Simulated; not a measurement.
# As started on an O site next to an O vacancy in bixbyite In2O3, 79 atoms, charge +2

These are results of DFT, PBEsol, PAW, plane waves, not measurements.

Command:

```sh
dft run in.yaml --threads 8 --pin off --max-ram 118750MiB --runs-dir r --events-out ev --progress --plain --backend cuda --devices 0, --max-vram 170GiB
```

The input less its lattice and atoms (starting moments on atoms near the defect: 3 μB in all):

```yaml
crystal:
  symmetry: { detect: false }
kpoints:
  mp_grid: { grid: [1, 1, 1], shift: [0.25, 0.25, 0.25] }
hamiltonian:
  xc: pbesol
total_charge: 2
magnetization:
  spin_polarized: true
scf:
  occupations: { method: fermi_dirac, width: 0.01 }
relax:
  f_tol: 0.03
  max_steps: 80
  escape_saddle: false
  adjacent_minimum: "off"
output:
  forces: true
  eigenvalues: true
  populations: true
  charged_corrections: { epsilon: 9 }
```

Start:

```xyz
79
Lattice="10.1614 0.0000 0.0000 0.0000 10.1614 0.0000 0.0000 0.0000 10.1614" Properties=species:S:1:pos:R:3 pbc="T T T"
In    2.5328    2.5419    2.5314
In    4.7594   10.1472    2.5358
In    0.3554    0.0196    7.6264
In    2.5261    4.7157   10.1555
In    7.6189    0.3172    0.0035
In   10.1350    2.5424    4.7106
In    0.0228    7.6041    0.3520
In    0.3773    5.0707    2.5566
In    2.5275    0.3404    5.0993
In    5.0722    2.5604    0.3622
In    5.3923    5.0634    2.5307
In    7.6152    5.4378   10.1588
In    2.5076    9.8079   10.1527
In    5.0926    2.5148    5.4390
In    5.4386    0.0088    7.6059
In    9.8196   10.1548    2.5347
In    7.6424    2.5453    2.5295
In    7.5809    4.7599    5.0863
In    2.5128    5.4373    5.0553
In    0.0126    7.6382    5.4305
In   10.1404    2.5478    9.8429
In    2.5303    7.6056    2.5565
In    5.0778    7.6351    4.7004
In    2.5613    2.5048    7.5942
In    4.7813    5.0714    7.5902
In    7.6166    7.6453    7.6062
In    2.5437    7.6280    7.6536
In    7.6126    7.6263    2.5163
In    7.6019    2.5439    7.5972
In    9.8234    5.0959    7.6530
In    7.6580    9.8070    5.0673
In    5.0705    7.5945    9.8121
O     3.9828    1.5588    3.8812
O     1.1176    1.5899    6.2880
O     3.8962    3.9995    1.5575
O     3.8910    6.2070    3.5251
O     6.2852    1.1256    1.5627
O     1.6262    3.9101    3.9582
O     3.4980    3.8607    6.2133
O     1.5870    6.2925    1.1270
O     1.1059    3.4684    1.1999
O     1.1871    1.1366    3.5572
O     3.5175    1.2213    1.1307
O     6.1939    6.6544    1.1874
O     4.0026    8.5909    1.1803
O     8.6171    8.9420    1.0892
O     6.6411    3.8636    1.1175
O     8.9604    1.1004    8.5840
O     6.6557    1.2050    6.1645
O     8.5937    1.1961    3.9719
O     3.8729    1.1049    6.6429
O     9.0617    3.4805    6.2693
O     9.0819    1.5708    1.1849
O     8.9863    3.9940    3.5283
O     8.9451    6.2351    1.5919
O     1.1210    8.6209    8.9663
O     1.1869    6.2158    6.6853
O     1.2025    3.9568    8.5719
O     1.0983    6.6355    3.8936
O     6.2633    9.0572    3.4901
O     1.2079    9.0524    1.5254
O     3.4953    8.9510    3.9769
O     1.5504    8.9618    6.1581
O     3.5403    6.2988    9.0493
O     4.0171    3.5049    8.9588
O     6.2067    1.5430    8.9756
O     1.5995    1.2074    9.0903
O     9.0789    6.6525    8.9662
O     8.9607    9.0598    6.6142
O     6.6571    8.9420    9.0533
O     6.1861    8.5747    6.2637
O     3.9463    6.6380    6.2924
O     9.0463    8.5593    3.8779
O     6.2887    6.2023    8.6092
O     3.8912    9.0215    8.5869
O     8.5596    6.2969    6.1782
O     6.6099    6.2856    3.9581
O     8.5788    3.9183    9.0310
As    6.2209    3.4992    3.8667
```

Steps:

```csv
step,energy less the first (eV),largest force component (eV/Å)
start,0.000,5.046
1,-3.928,1.758
2,-5.177,0.547
3,-5.304,0.262
4,-5.321,0.270
5,-5.370,0.080
6,-5.373,0.039
7,-5.374,0.007
```

End:

```xyz
79
Lattice="10.1614 0.0000 0.0000 0.0000 10.1614 0.0000 0.0000 0.0000 10.1614" Properties=species:S:1:pos:R:3 pbc="T T T"
In    2.5522    2.5316    2.5345
In    4.7414   10.1498    2.5252
In    0.3522   10.1258    7.6436
In    2.5198    4.7285    0.0034
In    7.6094    0.3205    0.0144
In    0.0352    2.5349    4.7384
In    0.0037    7.6165    0.3352
In    0.4207    5.1078    2.5027
In    2.4437    0.2719    5.0443
In    5.0989    2.5390    0.3346
In    5.3050    5.2901    2.2802
In    7.6536    5.4077   10.1123
In    2.5425    9.8107    0.0201
In    4.7917    2.2685    5.6254
In    5.4308   10.1114    7.6728
In    9.8201   10.1585    2.5413
In    7.7018    2.5531    2.4632
In    7.9778    4.9405    4.9573
In    2.5718    5.4196    5.0676
In    0.0399    7.6623    5.4047
In    0.0123    2.5254    9.8536
In    2.5168    7.6579    2.5422
In    5.0847    7.6416    4.7236
In    2.4735    2.5112    7.6973
In    4.6121    5.1268    7.6719
In    7.6267    7.6395    7.6021
In    2.5251    7.6171    7.6210
In    7.6533    7.6684    2.4907
In    7.7686    2.4043    7.6269
In    9.8613    5.0943    7.6513
In    7.6207    9.8384    5.0664
In    5.0532    7.6411    9.7815
O     3.8968    1.4805    3.8946
O     1.0909    1.5579    6.2980
O     3.8570    3.9713    1.5085
O     3.8706    6.2588    3.4771
O     6.2900    1.1302    1.5558
O     1.6430    3.8667    3.9861
O     3.5052    3.8737    6.3287
O     1.5869    6.2969    1.0993
O     1.1279    3.4983    1.2116
O     1.1799    1.1198    3.5005
O     3.5321    1.2043    1.1163
O     6.2486    6.7167    1.0662
O     3.9699    8.5873    1.2001
O     8.6117    8.9723    1.0961
O     6.6473    3.9195    1.0800
O     8.9962    1.0495    8.6447
O     6.6150    1.2339    6.2668
O     8.5921    1.2239    3.9722
O     3.7398    0.9486    6.7736
O     9.0282    3.5397    6.3003
O     9.0544    1.5556    1.1963
O     9.1060    3.9562    3.4501
O     8.9717    6.1957    1.5501
O     1.1234    8.5753    8.9666
O     1.2302    6.1768    6.6463
O     1.1887    3.9582    8.6342
O     1.1250    6.6442    3.8858
O     6.2916    9.0646    3.4980
O     1.1927    9.0525    1.5654
O     3.5064    8.9513    3.9692
O     1.5541    8.9426    6.2150
O     3.4953    6.2909    9.0717
O     3.9853    3.4893    8.9514
O     6.2314    1.5761    8.9394
O     1.5492    1.1786    9.0860
O     9.0310    6.6479    8.9445
O     8.9496    9.0770    6.6377
O     6.6524    8.9216    9.0482
O     6.2014    8.6150    6.2672
O     3.9658    6.6469    6.2617
O     9.0542    8.6089    3.8753
O     6.3037    6.0672    8.4375
O     3.8715    9.0192    8.6014
O     8.6847    6.3506    6.2162
O     6.6769    6.3530    3.8784
O     8.5932    3.8383    9.0040
As    6.0181    3.7011    4.1519
```

Self-consistency was reached.

Time: 11 s of wall time on one NVIDIA GB200 with 8 processor threads, on a host shared with other runs; peak host memory 2.1 GiB.

How much energy did the relaxation gain, and which atom moved most?

5.37 eV in 7 steps, from a start with small random displacements; atom 18 (In) moved 0.45 Å, the median atom 0.06 Å (drift of the whole cell removed).

The moment started at 3 μB and ended at 1.0 μB; no other spin state is shown. The one k point has no symmetry partners, which can distort the end along one axis.
